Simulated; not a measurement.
An input:

```yaml
crystal:
  lattice:
    - [3.3600477519, 0.0, 0.0]
    - [-1.6800238759, 2.9098867111, 0.0]
    - [0.0, 0.0, 11.4077765522]
  atoms:
    - { symbol: Sb, position: [0.0, 0.0, 1.0] }
    - { symbol: Sb, position: [0.0, 0.0, 0.5] }
    - { symbol: Sb, position: [0.3333333333, 0.6666666667, 0.25] }
    - { symbol: Sb, position: [0.6666666667, 0.3333333333, 0.75] }
hamiltonian:
  xc: revpbe
  pseudopotentials:
    kind: paw
    paw:
      Sb: "pseudopotentials/Sb.paw"
basis:
  ecutwfc: 420
  fft_grid_basis: typed
kpoints:
  mp_grid: { grid: [14, 14, 4], shift: [0, 0, 0] }
magnetization:
  spin_polarized: false
scf:
  occupations: { method: fermi_dirac, width: 0.1 }
output:
  write_density: true
  write_potential: true
  elf: true
  volumetric_format: npy
```

and its output:

```
Engine: dft, aarch64-unknown-linux-gnu
Pseudopotentials: kind: paw
Pseudopotential: Sb, paw, valence charge 15, recommended cutoff 420 eV (normal) 
Functional definition: revPBE
  parameter kappa = 1.245
  parameter beta = 0.06672455060314922
  exchange = pbe_x(kappa = kappa, mu = beta*pi^2/3)
  correlation = pbe_c(beta = beta)
Crystal: 4 atoms, lattice volume = 111.538 Å³
Basis set: ecut = 420 eV, 2187 PW (Γ)
Bands: 36, of which v1, the nominal top of the filled ones, is band 30 counted from 1 (29 counted from 0)
Symmetry: 24 space group operations
Space group: P63/mmc (ITA 194), of the structure as read, at distance tolerance 4.8e-5 Å
k-points: 72 of 784
Non-local potential: Sb, projectors of the file, l = 0: 2, l = 1: 2, l = 2: 2, l = 3: 2
PAW form: soft (Blöchl's): semilocal exchange-correlation on the pseudo side does not see the compensation charge
PAW frozen core: Sb, regenerated for the run's functional, and the local potential with it (the file was generated under x = pbe(κ = 0.804, μ = 0.2195149727645171), c = pbe(β = 0.06672455060314922))
PAW one-centre angular grid: Sb, 590 points (default); XC on 64 Gauss nodes
Initial density: superposition of atomic densities (neutral atoms: chi_scale 0, normalization atom), corrected by the library's trained network
Initial wavefunctions: pseudopotential atomic-orbital guess
Functional: x = revpbe(κ = 1.245, μ = 0.2195149727645171), c = pbe(β = 0.06672455060314922)
SCF iter   1: F=—  HF=-25961.527434 eV  |F-HF|=—  |Δ(HF+E_count)|=         —  Δρ=2.57e-3  dr2=4.10e-3  ethr=1.77e-3  ⟨swp⟩=7.2  Hψ=10593  notcnv=0
SCF iter   2: F=—  HF=-25961.525242 eV  |F-HF|=—  |Δ(HF+E_count)|=   2.19e-3  Δρ=9.75e-4  dr2=1.15e-3  ethr=6.83e-6  ⟨swp⟩=2.0  Hψ=5271  notcnv=0
SCF iter   3: F=—  HF=-25961.525349 eV  |F-HF|=—  |Δ(HF+E_count)|=   1.08e-4  Δρ=5.48e-4  dr2=3.86e-4  ethr=1.91e-6  ⟨swp⟩=1.0  Hψ=2567  notcnv=0
SCF iter   4: F=—  HF=-25961.525384 eV  |F-HF|=—  |Δ(HF+E_count)|=   3.46e-5  Δρ=6.10e-5  dr2=3.45e-6  ethr=6.44e-7  ⟨swp⟩=2.0  Hψ=3273  notcnv=0
SCF iter   5: F=—  HF=-25961.525383 eV  |F-HF|=—  |Δ(HF+E_count)|=   6.07e-7  Δρ=1.58e-5  dr2=3.56e-7  ethr=5.75e-9  ⟨swp⟩=2.9  Hψ=5142  notcnv=0
SCF iter   6: F=-25961.525383 eV  HF=-25961.525383 eV  |F-HF|=2.54e-9  |Δ(HF+E_count)|=   4.82e-8  Δρ=4.47e-6  dr2=1.98e-8  ethr=1.67e-10  ⟨swp⟩=4.4  Hψ=7309  notcnv=0
SCF 1 converged in 6 iterations: F = -25961.525383 eV  dr2 = 1.98e-8
SCF converged after 6 iterations
Free energy (F): -25961.525383 eV
Harris-Foulkes:  -25961.525383 eV  (|F-HF|=2.54e-9)
Internal energy: -25961.443114 eV  (E = F + TS)
E sigma→0 (E₀):  -25961.484249 eV
Entropy (-TS):   -0.082269 eV (-20.567 meV/atom)
Fermi energy:    11.238504 eV
--- Per-component energies (eV) ---
  E_band       = -605.460282
  E_kinetic    = 822.741942
  E_local      = -5844.396333  (includes V_loc(G=0)·N_el)
  E_nonlocal   = 1443.863837
  E_hartree    = 2662.462770
  E_xc         = -553.208815
  E_vxc        = -382.951990  (∫ρ·V_xc dr)
  E_paw        = -18322.434347  (= ΣΔE_a)
  E_vpaw       = -1969.648916  (= ΣTr[D̂ρ^β])
  E_aug_tail   = -0.000006  (compensation charges beyond the density's cutoff)
  E_ewald      = -6170.444515
  E_core_change = -0.027646  (= ΣΔE_core)
  E_smearing   = -0.082269  (= −TS)
  E_closure    = 0.000000  (closes the sum)
  Σ components = -25961.525383   (vs F -25961.525383, Δ=0.00e0)
--- Band table (eV; the first three rows and the last of 72) ---
  k-point 0: bands = ["-18.1615", "-18.1615", "-18.1590", "-18.1590", "-18.1556", "-18.1503", "-18.1495", "-18.1495", "-18.1478", "-18.1462", "-18.1462", "-18.1429", "-18.1230", "-18.1230", "-18.1055", "-18.1055", "-18.1041", "-18.1041", "-18.0874", "-18.0874", "-1.4544", "-0.3627", "-0.3473", "1.7831", "5.5551", "9.9754", "9.9831", "15.0741", "15.0741", "15.6938", "15.6938", "15.7339", "15.7339", "15.7735", "16.5051", "16.5051"]
  k-point 1: bands = ["-18.1611", "-18.1611", "-18.1593", "-18.1593", "-18.1551", "-18.1518", "-18.1492", "-18.1492", "-18.1469", "-18.1469", "-18.1464", "-18.1434", "-18.1214", "-18.1214", "-18.1114", "-18.1114", "-18.0982", "-18.0982", "-18.0887", "-18.0887", "-1.3843", "-0.8295", "0.2314", "1.4988", "5.9851", "8.4058", "11.6814", "15.0092", "15.1192", "15.1192", "15.4556", "15.4556", "15.9928", "15.9928", "16.4361", "16.4361"]
  k-point 2: bands = ["-18.1601", "-18.1601", "-18.1601", "-18.1601", "-18.1537", "-18.1537", "-18.1482", "-18.1482", "-18.1482", "-18.1482", "-18.1446", "-18.1446", "-18.1172", "-18.1172", "-18.1172", "-18.1172", "-18.0925", "-18.0925", "-18.0925", "-18.0925", "-1.1750", "-1.1750", "0.8877", "0.8877", "7.0315", "7.0315", "13.4277", "13.4277", "15.2506", "15.2506", "15.2506", "15.2506", "16.2496", "16.2496", "16.2496", "16.2496"]
  k-point 71: bands = ["-18.1565", "-18.1565", "-18.1411", "-18.1411", "-18.1329", "-18.1329", "-18.1307", "-18.1307", "-18.1192", "-18.1192", "-18.1174", "-18.1174", "-18.1103", "-18.1103", "-18.1042", "-18.1042", "-18.0893", "-18.0893", "-18.0847", "-18.0847", "3.1386", "3.1386", "3.4949", "3.4949", "7.0386", "7.0386", "7.7461", "7.7461", "8.3558", "8.3558", "9.1425", "9.1425", "11.9402", "11.9402", "12.5824", "12.5824"]
```

The run behind this (4 atoms in its input) needed 6.2 s of wall time on 2 threads (processor not recorded). The program was a development build.
